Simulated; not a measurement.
Settings compared: MnS

Input:

```yaml
crystal:
  lattice:
    - [-2.5395, 0.009044, 2.549434]
    - [2.521795, -5.102399, 2.513641]
    - [2.591017, 5.18971, 2.61904]
  atoms:
    - { symbol: Mn, position: [0.027584, 0.989554, 0.013271], spin: 4.1 }
    - { symbol: Mn, position: [0.948863, 0.513551, 0.514594], spin: -4.1 }
    - { symbol: Mn, position: [0.5416, 0.971795, 0.504674], spin: 4.2 }
    - { symbol: Mn, position: [0.549579, 0.500282, 0.019], spin: -4.0 }
    - { symbol: S, position: [0.044579, 0.267385, 0.753116] }
    - { symbol: S, position: [0.005225, 0.733046, 0.204605] }
    - { symbol: S, position: [0.506169, 0.264182, 0.252071] }
    - { symbol: S, position: [0.449855, 0.718474, 0.73041] }
kpoints:
  mp_grid: { grid: [5, 3, 3], shift: [0.0, 0.0, 0.0] }
magnetization:
  spin_polarized: true
scf:
  occupations: { method: gaussian, width: 0.0243 }
hamiltonian:
  pseudopotentials: { kind: paw }
  xc: r2scan
basis:
  ecutwfc: 500
output:
  forces: true
  stress: true
  eigenvalues: true
```

Run with:

```bash
dft run input.yaml --threads 1 --pin off --max-ram 2560MiB --backend cpu --events-out ev --progress --plain --runs-dir out
```

Origin of the cell: a strained cell with displaced atoms, so it need not be a known compound.

Output of this run (shortened):

```
Pseudopotentials: kind: paw
Pseudopotential: Mn, paw, valence charge 15, recommended cutoff 500 eV (meta_gga), Mn.paw
Pseudopotential: S, paw, valence charge 6, recommended cutoff 500 eV (meta_gga), S.paw
Functional definition: r2SCAN
  exchange = r2scan_x(k0 = k0, k1 = k1, a1 = a1)
  correlation = r2scan_c
Crystal: 8 atoms, lattice volume = 134.133 Å³
Basis set: ecut = 500 eV, 3419 PW (Γ), exchange–correlation on 108×192×192 points (64 copies of the dense FFT grid, shifted against one another)
Bands: 61, of which v1, the nominal top of the filled ones, is band 42 counted from 1 (41 counted from 0)
Symmetry: 1 space group operations
Space group: P1 (ITA 1), of the structure as read, at distance tolerance 5.1e-5 Å
[… 9 lines left out …]
Initial density: superposition of atomic densities (chi_scale 0.1, normalization cell, long waves kept (reshape's long-wave potential 0.03 eV rms))
Starting moments: Σ|m| = 16.4 μB on 4 of 8 sites
Functional: x = r2scan, c = r2scan; τ floored in thin density (d = 2e-4 eV/Å³)
SCF iter   1: F=—  HF=-19244.442209 eV  Δρ=6.28e-2  dr2=7.89e0  dr2_τ=3.80e-2  dr2_m=2.39e0  M=0.000 μB ∫|m|=17.658 μB  defer=32
SCF iter   2: F=—  HF=-19245.582604 eV  Δρ=3.60e-2  dr2=2.24e0  dr2_τ=4.15e-2  dr2_m=1.00e0  M=0.000 μB ∫|m|=17.799 μB  defer=542  κ⁻¹=1.0e0(r=1)
SCF iter   3: F=—  HF=-19246.757117 eV  Δρ=1.21e-2  dr2=2.46e-1  dr2_τ=6.65e-3  dr2_m=1.07e-1  M=0.000 μB ∫|m|=17.936 μB  defer=542  κ⁻¹=1.7e-2(r=2)
SCF iter   4: F=—  HF=-19246.900351 eV  Δρ=4.77e-3  dr2=6.57e-2  dr2_τ=1.04e-3  dr2_m=7.63e-3  M=0.000 μB ∫|m|=18.077 μB  defer=529
SCF iter   5: F=—  HF=-19246.905688 eV  Δρ=3.56e-3  dr2=3.98e-2  dr2_τ=6.19e-4  dr2_m=4.56e-3  M=0.000 μB ∫|m|=18.088 μB  defer=529  κ⁻¹=1.0e0(r=1)
[… 3 lines left out …]
SCF iter   9: F=—  HF=-19246.919779 eV  Δρ=8.91e-5  dr2=1.64e-5  dr2_τ=1.39e-7  dr2_m=2.49e-6  M=0.000 μB ∫|m|=18.119 μB  defer=529  κ⁻¹=3.3e-5(r=5)
SCF iter  10: F=—  HF=-19246.919786 eV  Δρ=5.10e-5  dr2=6.83e-6  dr2_τ=5.60e-8  dr2_m=6.94e-7  M=0.000 μB ∫|m|=18.118 μB  defer=529  κ⁻¹=1.7e-5(r=6)
SCF iter  11: F=—  HF=-19246.919783 eV  Δρ=2.10e-5  dr2=7.86e-7  dr2_τ=1.05e-8  dr2_m=1.66e-7  M=0.000 μB ∫|m|=18.118 μB  defer=529  κ⁻¹=1.5e-6(r=7)
SCF iter  12: F=—  HF=-19246.919784 eV  Δρ=5.45e-6  dr2=8.24e-8  dr2_τ=1.73e-9  dr2_m=6.65e-9  M=0.000 μB ∫|m|=18.118 μB  defer=529  κ⁻¹=2.4e-7(r=8)
SCF iter  13: F=-19246.919784 eV  HF=-19246.919784 eV  Δρ=3.91e-6  dr2=3.68e-8  dr2_τ=7.11e-10  dr2_m=3.85e-9  M=0.000 μB ∫|m|=18.118 μB
SCF 1 converged in 13 iterations: F = -19246.919784 eV  dr2 = 3.68e-8
this state was not tested for a lower state beside it, because the mixer in use, unlike msr1, does not test its closes by its own steps (another_mixer; see scf.mixing.algorithm and scf.lower_state_search)
SCF converged after 13 iterations
Magnetization: 0.0000 μB (42.0000 up, 42.0000 down)
Absolute magnetization: 18.1233 μB (∫|ρ↑−ρ↓|, with the PAW one-centre terms)
Spin contamination: 9.4964 ħ² per cell (⟨S²⟩ above its minimum at these occupations)
Per-site moments (μB) at R_I (Å): [(4.079323, 0.953794), (-4.075858, 0.970228), (4.240160, 1.025259), (-3.976829, 0.926247), (-0.019103, 1.039201), (-0.014019, 0.926247), (-0.013539, 0.997668), (-0.013021, 0.970228)]
Free energy (F): -19246.919784 eV
Harris-Foulkes:  -19246.919784 eV  (|F-HF|=2.91e-11)
Internal energy: -19246.919784 eV  (E = F + TS)
E sigma→0 (E₀):  -19246.919784 eV
Fermi energy:    11.295159 eV
--- Per-component energies (eV) ---
  E_band       = -1215.342255
  E_kinetic    = 1635.237214
  E_local      = -9724.860084  (includes V_loc(G=0)·N_el)
  E_nonlocal   = 1133.994094
  E_hartree    = 4011.603611
  E_xc         = -799.551990
  E_vxc        = -1012.529695  (∫ρ·V_xc dr)
  E_paw        = -7712.849233  (= ΣΔE_a)
  E_vpaw       = -1330.624938  (= ΣTr[D̂ρ^β])
  E_aug_tail   = -0.000014  (compensation charges beyond the density's cutoff)
  E_vtau       = 60.219748  (kinetic-family band-sum trace: ∫τ·v_τ [+ j·A + Jᵃ·Aᵃ] dr)
  E_ewald      = -7788.922143
  E_core_change = -1.571239  (= ΣΔE_core)
  E_smearing   = -0.000000  (= −TS)
[… 6 lines left out …]
  atom   4  Mn    -0.380369     0.000128    -1.542766
  atom   5  S     -0.693541     0.809506    -1.141870
  atom   6  S      0.993004     0.790800     1.884108
  atom   7  S     -0.522352     0.748898    -0.565193
  atom   8  S      0.635633    -0.941709     1.163480
  max |Σ_I F_I| component: 1.26e-4 eV/Å
--- Stress (GPa, compression-positive) ---
        3.561145      -0.199413      -0.862997
       -0.199413       4.319939      -1.150420
       -0.862997      -1.150421       6.940148
  P = ⅓ Tr σ = 4.9404 GPa (49.404 kbar)
```

The same input was run again with these changes:

1. `crystal.symmetry` default → { detect: false }; `basis.xc_grid` default → 1
2. `basis.ecutrho_ratio` default → 12
3. `hamiltonian.pseudopotentials` { kind: paw } → { kind: nc, accuracy: standard }
4. `hamiltonian.hubbard` default → { sites: [{ species: Mn, l: d, u_eff: 8.0 }], double_counting: amf }

```tsv
run	end	SCF iterations	P (GPa)	max force component (eV/Å)	moment (μB)	ΔE(σ→0) (meV/atom)
base	converged	13	4.94	1.884	0.00	0
1	converged	13	4.94	1.884	0.00	0.09
2	converged	13	4.94	1.884	0.00	0.00
3	converged	14	-2.47	1.244	0.00	–
4	cut by time	18	–	–	–	–
```

Energies are compared only where functional, datasets, charge and starting cell are the same.

Caveats of the base run: one start, so the magnetic state may not be the lowest.

Run 1: the forces don't sum to zero within the tolerance.
Run 3: the cutoff lies below the datasets' advice; the norm-conserving files were made for PBE, not for this functional.

Time of the base run: 2.7 min on 1 thread of Arm Neoverse V1, on a shared host, peak memory 0.84 GiB, from the program's own first density.
